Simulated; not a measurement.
Computed with DFT PBE, scalar-relativistic, plane waves, PAW, and for the lanthanide a 4f-in-core norm-conserving potential. Settings: cutoff 690 eV, Γ-centred meshes spaced at most about 0.3 Å⁻¹, and about 0.25 Å⁻¹ or finer for metals (2π included), Gaussian smearing. No spin polarisation.

All energies are static (0 K, no zero-point motion).

Two forms of SmTa3Cl2 were relaxed alike.

A. Space group P3m1 (No. 156), trigonal, a = 4.837 Å, c = 6.697 Å. Sm is surrounded by 6 Cl at 2.79–2.95 Å, 1 Ta at 3.10 Å and 4 Ta at 3.60–3.73 Å; Ta on its first site is surrounded by 1 Cl at 2.44 Å, 6 Ta at 2.86–2.90 Å and 3 Sm at 3.73 Å; around Ta on its second site lie 1 Cl at 2.49 Å and 6 Ta at 2.80–2.90 Å; around Ta on its third site lie 6 Ta at 2.80–2.86 Å, 1 Sm at 3.10 Å and 1 Sm at 3.60 Å; Cl on its first site has 1 Ta at 2.44 Å, 3 Sm at 2.79 Å and 3 Cl at 2.97 Å; 1 more site not described.

B. Space group C2/m (No. 12), monoclinic, a = 9.146 Å, b = 3.207 Å, c = 8.730 Å, β = 92.5°. Sm has 6 Cl at 2.82–2.89 Å, 2 Sm at 3.21 Å and 6 Ta at 4.00–4.19 Å; around Ta on a site of symmetry m lie 2 Cl at 2.58 Å, 5 Ta at 2.81–2.92 Å, 2 Ta at 3.21 Å and 3 Sm at 4.00–4.19 Å; around Ta on a site of symmetry 2/m lie 6 Ta at 2.81–2.84 Å and 2 Ta at 3.21 Å; around Cl lie 2 Ta at 2.58 Å, 3 Sm at 2.82–2.89 Å and 4 Cl at 3.04–3.21 Å.

Question: Which is lower in energy, and by how much?

Answer: A is lower, by 46 meV/atom. A has space group P3m1 (No. 156), 22.6 Å³/atom and no gap on its mesh; B has space group C2/m (No. 12), 21.3 Å³/atom and no gap. Counting Cl atoms around Sm and Ta (those within 1.25 times the shortest such distance or 1.15 times the sum of covalent radii, 1.27 where that leaves under three; a plus sign parts nearer from farther groups; the shortest distance is added where it exceeds 1.18 times the sum of covalent radii; a slash parts the counts of unlike sites), A has Sm 6, Ta 1/6+3 from 3.8 Å and B has Sm 6, Ta 2/6 from 4.0 Å. The lower one is the more open, so pressure narrows the difference. Origin: A, invented, then shaken at random and relaxed again; B, invented.

These runs have no spin–orbit coupling, which can matter for Ta. A magnetic state wasn't ruled out in cells without spin, among them P3m1, C2/m. Cells relaxed within their symmetry can be saddle points.

The lanthanide is trivalent by construction, without f bands, f moments or other valences.
